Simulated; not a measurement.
All numbers below come from an electronic-structure code, DFT PBE, scalar-relativistic, plane waves, PAW. Settings: cutoff 420 eV, Γ-centred meshes spaced at most about 0.3 Å⁻¹, and about 0.25 Å⁻¹ or finer for metals (2π included), Gaussian smearing. No spin polarisation.

All energies are static (0 K, no zero-point motion).

Compare these two cells of In2SbAs, each relaxed at this level.

A.

```xyz
4
Lattice="4.5326 0.0000 0.0000 0.0000 4.5326 0.0000 0.0000 0.0000 6.4173" Properties=species:S:1:pos:R:3 pbc="T T T"
In    2.2663    0.0000    4.9186
In    0.0000    2.2663    1.4987
Sb    0.0000    0.0000    3.2087
As    2.2663    2.2663    0.0000
```

B.

```xyz
4
Lattice="2.2680 1.3094 7.4131 -2.2680 1.3094 7.4131 0.0000 -2.6188 7.4131" Properties=species:S:1:pos:R:3 pbc="T T T"
In    0.0000    0.0000   22.1312
In    0.0000    0.0000   11.2219
Sb    0.0000    0.0000    8.3512
As    0.0000    0.0000   19.4535
```

Question: Which arrangement of the elements on these sites is preferred, and by what margin?

Answer: They are level within the accuracy (3 meV/atom apart, with A the lower in these runs). The two share one framework of sites and differ in which element sits where. A has Sb and As ordered on zinc blende sites, space group P-4m2 (No. 115), 33.0 Å³/atom and no gap on its mesh; B has Sb and As ordered on zinc blende sites, space group R3m (No. 160), 33.0 Å³/atom and no gap. Counting As or Sb atoms around In (for each partner element, those within 1.25 times its shortest distance or 1.15 times the sum of covalent radii, where it is the nearest in units of that sum or under 1.3), A and B both have In 4. In A, In is surrounded by 2 As at 2.72 Å and 2 Sb at 2.84 Å; around Sb lie 4 In at 2.84 Å; As has 4 In at 2.72 Å. In B, In on its first site has 1 As at 2.68 Å and 3 Sb at 2.82 Å; Sb has 4 In at 2.82–2.87 Å; around As lie 4 In at 2.68–2.74 Å; 1 more site not described. Origin: A, invented; B, reached from a Materials Project cell.

The k mesh leaves some 4 meV/atom of noise in the energy of each metallic cell. Spin–orbit coupling, which can matter for Sb, is left out. The zero gap of P-4m2, R3m may come from the functional, which often closes small gaps. Cells relaxed within their symmetry can be saddle points.
